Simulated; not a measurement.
Computed with DFT PBE, scalar-relativistic, plane waves, PAW. All cells share a 420 eV cutoff and Γ-centred k meshes spaced about 0.3 Å⁻¹ or finer (0.25 for metals, 2π included). No spin polarisation.

These are static total energies at zero pressure.

Two relaxed structures of CsNa4Mg3:

A.

Space group P4/mmm (No. 123). a = 5.437 Å, b = 5.437 Å, c = 11.370 Å, α = 90.00°, β = 90.00°, γ = 90.00°
```json
{"atom": "Cs", "site": "1a", "symmetry": "4/mmm", "x": "0.0000", "y": "0.0000", "z": "0.0000"}
{"atom": "Na", "site": "4i", "symmetry": "2mm.", "x": "0.0000", "y": "0.5000", "z": "0.3276"}
{"atom": "Mg", "site": "1b", "symmetry": "4/mmm", "x": "0.0000", "y": "0.0000", "z": "0.5000"}
{"atom": "Mg", "site": "2h", "symmetry": "4mm", "x": "0.5000", "y": "0.5000", "z": "0.1370"}
```

B.

Space group Im-3m (No. 229). a = 8.336 Å, b = 8.336 Å, c = 8.336 Å, α = 90.00°, β = 90.00°, γ = 90.00°
| atom | site | symmetry | x | y | z |
| --- | --- | --- | --- | --- | --- |
| Cs | 2a | m-3m | 0.0000 | 0.0000 | 0.0000 |
| Na | 8c | .-3m | 0.2500 | 0.2500 | 0.2500 |
| Mg | 6b | 4/mm.m | 0.5000 | 0.0000 | 0.0000 |

**Question.** Which form is favoured at zero pressure, and by what margin per atom?

**Answer.** They are level within the accuracy (4 meV/atom apart, with A the lower in these runs). A has space group P4/mmm (No. 123), 42.0 Å³/atom and no gap on its mesh; B has space group Im-3m (No. 229), 36.2 Å³/atom and no gap. Counting all near atoms (those within 1.25 times the shortest distance at each site; a plus sign parts nearer from farther groups; a slash parts the counts of unlike sites), A has Cs 8+8, Na 4+5, Mg 1+4/8 and B has Cs 8+6, Na 8+6, Mg 8+6. Even the lower one lies +0.22 eV/atom against the reference forms of the elements (uncorrected), so neither is stable at this level. In A, Cs has 8 Mg at 4.15 Å and 8 Na at 4.61 Å; around Na lie 4 Mg at 3.35–3.48 Å, 5 Na at 3.84–3.92 Å and 2 Cs at 4.61 Å; Mg on a site of symmetry 4/mmm has 8 Na at 3.35 Å; 1 more site not described. In B, Cs has 8 Na at 3.61 Å and 6 Mg at 4.17 Å; Na has 2 Cs at 3.61 Å, 6 Mg at 3.61 Å and 6 Na at 4.17 Å; Mg has 8 Na at 3.61 Å, 2 Cs at 4.17 Å and 4 Mg at 4.17 Å. Both come from trial cells of a structure search, whose lowest cell (P-1, 39.8 Å³/atom) lies 116 meV/atom below the lower of the two.

For metals, differences of a few meV/atom aren't resolved. Cells relaxed within their symmetry can be saddle points. Some structure types and database cells were kept out of the candidates from the start, so a known form may be missing.

Cost: 3 of the runs behind this (PBE cell relaxation; inputs of 8 atoms) took 14 s to 6.6 min of wall time each, on one thread of Intel Xeon 6975P-C (Granite Rapids). Launch command: `dft run input.yaml --threads 1 --pin off --max-ram 2560MiB --backend cpu --events-out ev --progress --plain --runs-dir out`. The hosts were shared, and the program was a development build.
